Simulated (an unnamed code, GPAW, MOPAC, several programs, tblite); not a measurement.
## SiGeHF (chair-type functionalised monolayer) from semi-empirical methods to plane-wave DFT

SiGeHF (chair-type functionalised monolayer), relaxed with r2SCAN in the unnamed code, was computed with several methods. In-plane lattice: a = 4.000 Å, b = 4.000 Å, γ = 120.0°; thickness between the outer nuclei 3.90 Å. Si is surrounded by 1 H at 1.50 Å and 3 Ge at 2.40 Å; Ge is surrounded by 1 F at 1.74 Å and 3 Si at 2.40 Å; H is surrounded by 1 Si at 1.50 Å and 6 H at 4.00 Å; F is surrounded by 1 Ge at 1.74 Å. The cell comes from a prototype generator: it can be a known phase or a hypothetical one. Spin polarisation is off.

```yaml
crystal:
  lattice:
    - [4.00012, 0.00000, 0.00000]
    - [-2.00006, 3.46420, 0.00000]
    - [0.00000, 0.00000, 31.30480]
  atoms:
    - { symbol: Si, position: [0.33333, 0.66667, 0.33036] }
    - { symbol: Ge, position: [0.66667, 0.33333, 0.30918] }
    - { symbol: H, position: [0.33333, 0.66667, 0.37814] }
    - { symbol: F, position: [0.66667, 0.33333, 0.25369] }
```
Two periodic directions, a and b.

Gaps and times are for a single point on this cell. Times are rough, from shared hosts (Intel Xeon 6975P-C), and each method has its own mesh and cell size. PM6 (MOPAC): levels, charges or heat of formation failed a check of plausibility, so no values are given. PM6 (MOPAC), PM7 (MOPAC), GFN1-xTB (tblite), GFN2-xTB (tblite) treat a cluster of cells at its zone centre, which samples few k points: where these miss a band edge, the gap comes out too large for that reason alone. Gaps from k meshes are read at a limited set of points (mesh, symmetry points, PBE's band edges), so each method's own least gap may be somewhat smaller. xTB and the PM methods were fitted mostly to molecules, and can miss a solid's gap by electronvolts. Minimal bases can be far off for gaps. GLLB-SC's gap includes the derivative discontinuity. d marks a direct gap, i an indirect one (no mark: not told apart), a dash a value that wasn't computed or didn't pass its checks.

```json
{"method": "PM7 (MOPAC)", "kind": "semi-empirical", "gap (eV)": "6.36", "atoms computed": "36"}
{"method": "GFN1-xTB (tblite)", "kind": "tight binding", "gap (eV)": "1.06", "atoms computed": "36"}
{"method": "PM6 (MOPAC)", "kind": "semi-empirical", "gap (eV)": "–", "atoms computed": "36"}
{"method": "GFN2-xTB (tblite)", "kind": "tight binding", "gap (eV)": "1.57", "atoms computed": "36"}
{"method": "light PBE (260 eV and a coarse mesh)", "kind": "light plane-wave", "gap (eV)": "1.33 d", "atoms computed": "4", "processor time": "3.1 s"}
{"method": "PBE/single zeta (GPAW)", "kind": "small basis", "gap (eV)": "1.23 d", "atoms computed": "4"}
{"method": "PBE", "kind": "semilocal", "gap (eV)": "1.34 d", "atoms computed": "4", "processor time": "13 s"}
{"method": "GLLB-SC (GPAW)", "kind": "model potential", "gap (eV)": "2.37", "atoms computed": "4"}
{"method": "r2SCAN", "kind": "semilocal", "gap (eV)": "1.61 d", "atoms computed": "4", "processor time": "28 s"}
```

Against r2SCAN (1.61 eV) and with closed or daggered gaps left aside, the nearest gap at the points sampled is that of GFN2-xTB (tblite) (-0.04 eV) and the farthest that of PM7 (MOPAC) (+4.75 eV). r2SCAN is only a yardstick of convenience: semilocal gaps usually lie below measured ones, which GLLB-SC and hybrids aim to mend.

Spin-orbit coupling is left out.
